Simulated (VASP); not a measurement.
**From an unnamed-code input to VASP: InGaN2 (distorted ordered alloy on wurtzite lattice)**

Unnamed-code input

```yaml
crystal:
  lattice:
    - [3.4562, -0.019, -0.0176]
    - [-1.7445, 2.943, 0.0286]
    - [-0.0288, 0.0376, 5.5464]
  atoms:
    - { symbol: Ga, position: [0.3271, 0.6656, 0.0083] }
    - { symbol: In, position: [0.6764, 0.3412, 0.4951] }
    - { symbol: "N", position: [0.3322, 0.6799, 0.3496] }
    - { symbol: "N", position: [0.6697, 0.3468, 0.8944] }
kpoints:
  mp_grid: { grid: [8, 8, 4] }
hamiltonian:
  xc: pbe
scf:
  occupations: { method: fermi_dirac, width: 0.02 }
  n_extra_bands: 5
output:
  forces: true
  stress: true
  eigenvalues: true
```

Q: Which VASP files do the same job?

A: 

INCAR

```
LASPH = .TRUE.
NSW = 0
EDIFF = 1E-7
ISIF = 2
LREAL = .FALSE.
IBRION = -1
LWAVE = .FALSE.
GGA = PE
SIGMA = 0.02
NBANDS = 26
NELM = 120
PREC = Accurate
LCHARG = .FALSE.
ENCUT = 520
ISMEAR = -1
```

KPOINTS

```
KPOINTS created by Atomic Simulation Environment
0
Gamma
8 8 4
0 0 0
```

POSCAR

```
Ga In N
 1.0000000000000000
     3.4561999999999999   -0.0190000000000000   -0.0176000000000000
    -1.7444999999999999    2.9430000000000001    0.0286000000000000
    -0.0288000000000000    0.0376000000000000    5.5464000000000002
 Ga  In  N
   1   1   2
Cartesian
 -0.0308552199999999  1.9529579800000001  0.0593143200000000
  1.7282913999999996  1.0099157600000002  2.7438763200000000
 -0.0480043899999999  2.0077788600000002  1.9526198600000002
  1.6838658199999998  1.0415375400000000  4.9588319199999997
```

VASP ran with the recommended PBE PAW datasets (36 valence electrons in the cell). Other inputs would serve too.

```csv
,unnamed code,VASP
gap between bands v and c on the k mesh,0.21 eV,0.20 eV
least direct gap on the k mesh,0.21 eV,0.20 eV
pressure,-0.9 GPa,-0.7 GPa
largest force,1.08 eV/Å,1.05 eV/Å
```

The two codes use different PAW datasets and cutoffs. VASP's cell holds 36 valence electrons and the unnamed code's 36. The unnamed code's stress includes a Pulay correction; VASP's doesn't.

The PBE single point behind this (4 atoms in its input) needed 91 s of wall time on one MPI rank of Intel Xeon 6975P-C. The command was `mpirun -np 1 vasp_std`. The host was shared with other jobs.
